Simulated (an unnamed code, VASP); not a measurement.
SnS: VASP beside the unnamed code

```
CELL_PARAMETERS angstrom
0.00000 2.90357 2.90357
2.90357 0.00000 2.90357
2.90357 2.90357 0.00000
ATOMIC_POSITIONS crystal
Sn 0.00000 0.00000 0.00000
S 0.50000 0.50000 0.50000
```

Alike in both runs: task single point; functional r2SCAN; k mesh 6 × 6 × 6; no spin polarisation.

|  | VASP | unnamed code |
| --- | --- | --- |
| version | VASP 6.6.1 | unnamed code |
| potentials or method | VASP PAW PBE potentials, release 64 (Sn_d, S) | plane waves |
| plane-wave cutoff (eV) | 520 | 500 |
| occupations | gaussian, width 0.01 eV | fixed |
| valence electrons in the cell | 20 | 20 |

|  | VASP | unnamed code | unnamed code less VASP |
| --- | --- | --- | --- |
| gap on the k mesh at the Fermi level (eV) | 0.51 | 0.51 | +0.005 |
| pressure (GPa) | -0.4 | -0.4 | +0.02 |

Caveats: the PAW data sets were made with another functional, which shifts forces and pressure a little (VASP); spin-orbit coupling is left out, which moves the levels of the heavy elements. A k mesh can miss the band edges.

Cost of the runs:

- unnamed code: 3.2 s of wall time on 4 threads (processor not recorded), started by `dft run input.yaml --threads 4 --pin off --max-ram 3686MiB --backend cpu --events-out ev --progress --plain --runs-dir out`.

Each run was timed once on a shared host, so it is rough. A run may also have computed things that aren't shown. The unnamed code was a development build. These times show the scale of the cost.
